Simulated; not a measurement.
Level of theory: DFT PBE, scalar-relativistic, plane waves, PAW. Settings: cutoff 420 eV, Γ-centred meshes spaced at most about 0.3 Å⁻¹, and about 0.25 Å⁻¹ or finer for metals (2π included), Gaussian smearing. No spin polarisation.

All energies are static (0 K, no zero-point motion).

Task: Which of these relaxed structures of ScAs4 is the lowest in energy?
A.

```
Sc As
1.0
     2.61074   -2.68183    0.00000
     2.61074    2.68183    0.00000
     0.00000    0.00000    7.72366
Sc As
1 4
Cartesian
  0.0000 0.0000 0.0000
  2.6107 0.0000 6.4383
  2.6107 0.0000 1.2853
  2.6107 1.2150 3.8618
  2.6107 -1.2150 3.8618
```

B.

```
Sc As
1.0
    -4.26365    4.26365    1.62013
     4.26365   -4.26365    1.62013
     4.26365    4.26365   -1.62013
Sc As
1 4
Direct
  0.50000 0.50000 0.00000
  0.50000 0.81722 0.31722
  0.50000 0.18278 0.68278
  0.81722 0.50000 0.31722
  0.18278 0.50000 0.68278
```

C.

```
Sc As
1.0
     5.53366    0.00000    0.00000
    -2.76683    4.79229    0.00000
     0.00000    0.00000    5.20400
Sc As
1 4
Cartesian
  0.0000 0.0000 2.6020
  2.7668 0.0000 2.6020
  -1.3834 2.3961 2.6020
  1.3834 2.3961 2.6020
  0.0000 0.0000 0.0000
```

Result: A. The next of these, C, lies 0.35 eV/atom higher. Forms: A Cmmm; C P6/mmm; B I4/mmm. Counting As atoms around Sc (those within 1.25 times the shortest such distance or 1.15 times the sum of covalent radii, 1.27 where that leaves under three): A has Sc 8; C has Sc 8; B has Sc 4. A holds As–As nets (shortest 2.43 Å) (bonds between like non-metal atoms; other contacts aren't counted). All come from invented guesses. The lowest form computed isn't among them: it has space group I4/m (No. 87), 20.0 Å³/atom and lies 116 meV/atom below the best shown.

Cells relaxed within their symmetry can be saddle points. Some candidate types were left out of the draw beforehand, so a known form may be missing.
